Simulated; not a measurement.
# Ba2Hf: competing structures

Computed with DFT PBE, scalar-relativistic, plane waves, PAW. All cells share a 420 eV cutoff and Γ-centred k meshes spaced at most about 0.3 Å⁻¹ (about 0.25 or finer for metals, 2π included). No spin polarisation.

Formation energies are uncorrected and refer to the elements' standard structures at the same level.

All energies are static (0 K, no zero-point motion). Larger cells and other orderings weren't all tried, so the list isn't exhaustive. Spin–orbit coupling, which can matter for Hf, is left out.

Invented guesses were relaxed alike, and ends that match in structure were merged. ΔE counts from the first row. Coordination counts all near atoms (those within 1.25 times the shortest distance at each site; a plus sign parts nearer from farther groups). The ends were matched against large subsets of the Crystallography Open Database and the Materials Project, so a missing match doesn't prove that a structure is unreported.

```csv
#,reached from,type and space group,atoms,Å³/atom,coordination,ΔE (meV/atom),gap on mesh (eV),in databases
1,AlB2 type (P6/mmm),P6/mmm (No. 191),3,38.0,"Ba 5+6, Hf 2+12",0,0.00,no match
2,CaF2 type (Fm-3m),"fluorite, Fm-3m (No. 225)",3,48.8,"Ba 4+6, Hf 8",363,0.00,no match
3,cubic Laves (C15) type (Fd-3m),"cubic Laves (C15), Fd-3m (No. 227)",6,38.2,"Ba 6+6, Hf 16",409,0.00,no match
```

The lowest: Space group P6/mmm (No. 191), hexagonal, a = 6.198 Å, c = 3.426 Å. Ba is surrounded by 5 Ba at 3.43–3.58 Å and 6 Hf at 3.97 Å; around Hf lie 2 Hf at 3.43 Å and 12 Ba at 3.97 Å. Its energy over the elements is +0.77 eV/atom. A positive value: parting into the elements would lower its energy. An observed structure of this formula, if there is one, may be missing.

```
CELL_PARAMETERS angstrom
6.19801 0.00000 0.00000
-3.09901 5.36764 0.00000
0.00000 0.00000 3.42556
ATOMIC_POSITIONS crystal
Ba 0.33333 0.66667 0.50000
Ba 0.66667 0.33333 0.50000
Hf 0.00000 0.00000 0.00000
```

The second: Space group Fm-3m (No. 225), cubic, a = 8.363 Å. Ba is surrounded by 4 Hf at 3.62 Å and 6 Ba at 4.18 Å; Hf is surrounded by 8 Ba at 3.62 Å. Counting all near atoms, the first has Ba 5+6, Hf 2+12 and the second has Ba 4+6, Hf 8. Cells relaxed within their symmetry can be saddle points.

```cif
data_structure
_symmetry_space_group_name_H-M 'Fm-3m'
_symmetry_Int_Tables_number 225
_cell_length_a 8.3635
_cell_length_b 8.3635
_cell_length_c 8.3635
_cell_angle_alpha 90.000
_cell_angle_beta 90.000
_cell_angle_gamma 90.000
_cell_volume 585.00
loop_
_atom_site_label
_atom_site_type_symbol
_atom_site_symmetry_multiplicity
_atom_site_Wyckoff_symbol
_atom_site_fract_x
_atom_site_fract_y
_atom_site_fract_z
_atom_site_occupancy
Ba1 Ba 8 c 0.25000 0.75000 0.75000 1
Hf1 Hf 4 a 0.00000 0.00000 0.00000 1
```

Some candidate types were left out of the draw beforehand, so a known form may be missing.
